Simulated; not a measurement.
# CuF2 (C2/m): settings compared, part 2 of 2

The steps go on from the part before.

### Step 4. Single point, LDA+U, collinear spin, antiferromagnetic start (another cell of the same crystal, with 6 atoms)

Input file input.yaml:

```yaml
crystal:
  lattice:
    - [5.18789168, 0.0, 0.0]
    - [0.0, 3.1802808, 0.0]
    - [-0.00255377, 0.0, 3.65800758]
  atoms:
    - { symbol: Cu, position: [0.0, 0.0, 0.0], spin: 0.6 }
    - { symbol: Cu, position: [0.5, 0.5, 0.0], spin: -0.6 }
    - { symbol: F, position: [0.6879, 0.0, 0.2889] }
    - { symbol: F, position: [0.1879, 0.5, 0.2889] }
    - { symbol: F, position: [0.3121, 0.0, 0.7111] }
    - { symbol: F, position: [0.8121, 0.5, 0.7111] }
hamiltonian:
  xc: lda
  pseudopotentials: { kind: paw }
  hubbard: { sites: [{ species: Cu, l: d, u_eff: 7.0 }] }
magnetization:
  spin_polarized: true
kpoints:
  mp_grid: { grid: [4, 6, 5] }
scf:
  occupations: { method: gaussian, width: 0.05 }
output:
  forces: true
  stress: true
  eigenvalues: true
```

Potentials or basis: built-in PAW.

Started as:

```
$ dft run input.yaml --threads 2 --pin off --max-ram 5632MiB --backend cpu --events-out ev --progress --plain --runs-dir out
```

Standard output:

```text
Warning: RAYON_NUM_THREADS=2 ignored (pool sized by the plan → 2); use --threads N
Cu: projections on atomic orbitals take those of the free atom [Ne] 3s2 3p6 3d10 4s1, of charge +0.00 (hamiltonian.pseudopotentials.projection_atoms); the dataset's partial waves leave at most 2.0e-6 of an orbital's norm unspanned inside its sphere
F: projections on atomic orbitals take those of the free atom [He] 2s2 2p5, of charge +0.00 (hamiltonian.pseudopotentials.projection_atoms); the dataset's partial waves leave at most 1.6e-8 of an orbital's norm unspanned inside its sphere
Engine: dft, aarch64-unknown-linux-gnu
Pseudopotentials: kind: paw
Pseudopotential: Cu, paw, valence charge 19, recommended cutoff 420 eV (normal), Cu.paw
Pseudopotential: F, paw, valence charge 7, recommended cutoff 420 eV (normal), F.paw
Functional definition: SPW92
  exchange = slater_x
  correlation = pw_c
Crystal: 6 atoms, lattice volume = 60.353 Å³
Basis set: ecut = 420 eV, 1159 PW (Γ)
Bands: 41, of which v1, the nominal top of the filled ones, is band 33 counted from 1 (32 counted from 0)
Symmetry: 4 space group operations
Space group: P2/m (ITA 10), of the structure as read, at distance tolerance 3.9e-5 Å
Magnetic group: BNS 10.49 (UNI 56), of the structure as read, at distance tolerance 3.9e-5 Å
k-points: 44 of 120
Non-local potential: Cu, projectors of the file, l = 0: 3, l = 1: 2, l = 2: 3, l = 3: 1
Non-local potential: F, projectors of the file, l = 0: 2, l = 1: 2, l = 2: 1
PAW form: soft (Blöchl's): semilocal exchange-correlation on the pseudo side does not see the compensation charge
PAW frozen core: Cu, regenerated for the run's functional, and the local potential with it (the file was generated under x = pbe(κ = 0.804, μ = 0.2195149727645171), c = pbe(β = 0.06672455060314922))
PAW frozen core: F, regenerated for the run's functional, and the local potential with it (the file was generated under x = pbe(κ = 0.804, μ = 0.2195149727645171), c = pbe(β = 0.06672455060314922))
PAW one-centre angular grid: Cu, 590 points (default); XC on 64 Gauss nodes
PAW one-centre angular grid: F, 110 points (default); XC on 64 Gauss nodes
Initial density: superposition of atomic densities (chi_scale 0.1, normalization cell, long waves kept (reshape's long-wave potential 0.07 eV rms))
Starting moments: Σ|m| = 1.2 μB on 2 of 6 sites
[... 51 lines left out ...]
Free energy (F): -16280.765416 eV
Harris-Foulkes:  -16280.765416 eV  (|F-HF|=2.80e-9)
Internal energy: -16280.765416 eV  (E = F + TS)
E sigma→0 (E₀):  -16280.765416 eV
Fermi energy:    7.215978 eV
--- Per-component energies (eV) ---
  E_band       = -1158.759400
  E_kinetic    = 1407.919543
  E_local      = -11618.212129  (includes V_loc(G=0)·N_el)
  E_nonlocal   = 1088.443133
  E_hartree    = 4904.361986
  E_xc         = -484.682319
  E_vxc        = -627.763212  (∫ρ·V_xc dr)
  E_hubbard    = 1.456836  (on-site DFT+U / exact-exchange correction)
  E_vhub       = -61.633883  (the Hubbard potential's part of the band-sum identity)
  E_paw        = -3928.261179  (= ΣΔE_a)
  E_vpaw       = -1156.247226  (= ΣTr[D̂ρ^β])
  E_aug_tail   = 0.008635  (compensation charges beyond the density's cutoff)
  E_ewald      = -7653.152249
  E_core_change = 1.352327  (= ΣΔE_core)
  E_smearing   = -0.000000  (= −TS)
  E_closure    = -0.000000  (closes the sum)
  Σ components = -16280.765416   (vs F -16280.765416, Δ=0.00e0)
--- Forces (eV/Å), atoms counted from 1 ---
  atom   1  Cu     0.00000000     0.00000000     0.00000000
  atom   2  Cu     0.00000000     0.00000000    -0.00000000
  atom   3  F      0.08723898    -0.00000000    -1.90318614
  atom   4  F      0.08723898    -0.00000000    -1.90318614
  atom   5  F     -0.08723898     0.00000000     1.90318614
  atom   6  F     -0.08723898     0.00000000     1.90318614
  max |Σ_I F_I| component: 2.22e-16 eV/Å
--- Stress (GPa, compression-positive) ---
      -11.555950       0.000000       4.684479
        0.000000       0.215056       0.000000
        4.684379       0.000000      -2.667813
  P = ⅓ Tr σ = -4.6696 GPa (-46.696 kbar)
--- Band table (eV; the first three rows and the last of 88) ---
  k-point 0 ↑: bands = ["-104.7513", "-103.7746", "-63.6436", "-62.1507", "-62.0496", "-61.8803", "-61.3493", "-61.2591", "-15.3663", "-14.6318", "-13.9506", "-13.6501", "-0.5501", "-0.0247", "0.3119", "0.3827", "1.1697", "1.6366", "1.8709", "1.9150", "1.9251", "2.5068", "2.9192", "3.2286", "3.5934", "3.6473", "4.1503", "4.4014", "5.1435", "5.3005", "5.5618", "5.6139", "6.1987", "8.3782", "10.4237", "15.6909", "16.3780", "17.0391", "20.5897", "22.1493", "22.3493"]
  k-point 1 ↑: bands = ["-104.7513", "-103.7746", "-63.6437", "-62.1507", "-62.0496", "-61.8804", "-61.3493", "-61.2592", "-15.2250", "-14.5947", "-13.9810", "-13.8237", "-0.4711", "0.1347", "0.3047", "0.4437", "1.0320", "1.6203", "1.8112", "1.9052", "1.9099", "2.3188", "3.3154", "3.3439", "3.5080", "3.7148", "4.1944", "4.3229", "4.6058", "5.0042", "5.6171", "5.7709", "5.9587", "8.4415", "11.2173", "15.6789", "16.5495", "16.6477", "19.9641", "21.5720", "22.2985"]
  k-point 2 ↑: bands = ["-104.7515", "-103.7748", "-63.6437", "-62.1508", "-62.0496", "-61.8805", "-61.3493", "-61.2593", "-14.8662", "-14.5249", "-14.2283", "-14.0429", "-0.3945", "0.2612", "0.5494", "0.6064", "0.8495", "1.5954", "1.7622", "1.8968", "1.9056", "1.9515", "3.2978", "3.5707", "3.8141", "4.0585", "4.0754", "4.1845", "4.2242", "4.5059", "5.3313", "5.4834", "6.1242", "8.5062", "12.7976", "15.2431", "15.6811", "16.8703", "19.3193", "22.0400", "22.3073"]
  k-point 43 ↓: bands = ["-104.7520", "-103.7746", "-63.6435", "-62.1506", "-62.0530", "-61.8802", "-61.3529", "-61.2589", "-14.5667", "-14.4278", "-14.2223", "-14.1729", "-0.5596", "-0.2997", "-0.1233", "1.1385", "1.1500", "1.6045", "1.6977", "1.9652", "1.9736", "2.2982", "2.4324", "2.8997", "3.1895", "3.8313", "3.8406", "4.0889", "4.9546", "5.0810", "5.4272", "5.8112", "5.9770", "8.5099", "15.3523", "15.5081", "16.3377", "16.3442", "18.5043", "18.5333", "22.1469"]
Occupation matrices written to <dir>
```

occupation_matrices:

```text
# The occupation matrices of the corrected shells as a run of the program 0.0.0 ended. An entry of
# hamiltonian.hubbard.sites starts from them by `starting_ns: <path of this file>`, where that key's refused
# combinations let it.
# Free energy -16280.765416 eV.
[... 43 lines left out ...]
  site1_d_down:
    matrix:
      - [0.997884111060001, 1.1004691355712071e-5, -1.2798329019833576e-16, 0.0004966515747681748, -1.278511530585641e-16]
      - [1.1004691355712071e-5, 0.9944072127274075, 1.1037855742260239e-16, -0.0025278163681803126, -2.210755992333724e-16]
      - [-1.279900664619138e-16, 1.1037855742260239e-16, 0.9968120034195852, 2.207842198995169e-16, 0.00038685145146399587]
      - [0.0004966515747681748, -0.0025278163681803126, 2.2079777242667298e-16, 0.9968183396611726, 5.421010862427522e-19]
      - [-1.2784776492677508e-16, -2.210755992333724e-16, 0.0003868514514639959, 5.421010862427522e-19, 0.9977906682688477]
```

Run time: 36 s. Hardware: 2 threads of Arm Neoverse V2, shared host; peak memory 1 GiB.

Results:

```
Free energy            : -16280.7654 eV
Pressure               : -4.7 GPa
Largest force          : 1.905 eV/Å
Band gap on the k mesh : 1.95 eV
Net moment             : 0.00 μB per cell
Absolute moment        : 1.85 μB per cell
Site moments           : Cu +0.76, -0.76; F +0.02, -0.02 μB
```

Forces on the atoms (eV/Å):
```
Cu   0.000  0.000  0.000
Cu   0.000  0.000  0.000
F    0.087  0.000 -1.903
F    0.087  0.000 -1.903
F   -0.087  0.000  1.903
F   -0.087  0.000  1.903
```

Eigenvalues of the final occupation matrices:
| site | spin | trace | eigenvalues |
| --- | --- | --- | --- |
| site 1 | 1 | 4.98 | 0.99 1.00 1.00 1.00 1.00 |
| site 1 | 2 | 4.24 | 0.24 1.00 1.00 1.00 1.00 |
| site 2 | 1 | 4.24 | 0.24 1.00 1.00 1.00 1.00 |
| site 2 | 2 | 4.98 | 0.99 1.00 1.00 1.00 1.00 |

Caveat: the magnetic or orbital state may not be the lowest; odd divisions of the mesh miss points on the zone boundary, where band edges often lie, so the gap on the mesh can be too wide; the pressure holds a Pulay correction of +1.2 GPa for the finite cutoff; the PAW data sets come from PBE, with cores solved anew for the run's functional, which leaves a small shift of forces and pressure; forces of over 1 eV/Å show positions far from the minimum, so gaps and moduli don't describe the material at rest.

### Step 5. Summary

| level | U | gap on the mesh (eV) | pressure (GPa) | moment (μB) | largest force (eV/Å) |
| --- | --- | --- | --- | --- | --- |
| PBEsol+U | Cu d U = 8 eV | 2.59 | 2.5 | 0.00 | 1.78 |
| PBEsol+U | Cu d U = 2 eV | 0.59 | 2.4 | 0.00 | 1.75 |
| LDA+U | Cu d U = 7 eV | 1.95 | -4.7 | 0.00 | 1.91 |

Alike in all rows: task single point; potentials or basis built-in PAW; spin collinear, antiferromagnetic start; cell another cell of the same crystal, with 6 atoms; k mesh 4 × 6 × 5; cutoff (eV) 420; smearing gaussian 0.05 eV.

Caveats: the magnetic or orbital state may not be the lowest; odd divisions of the mesh miss points on the zone boundary, where band edges often lie, so the gap on the mesh can be too wide; the PAW data sets come from PBE, with cores solved anew for the run's functional, which leaves a small shift of forces and pressure; forces of over 1 eV/Å show positions far from the minimum, so gaps and moduli don't describe the material at rest.

Absolute energies hang on the potentials; compare differences alone.
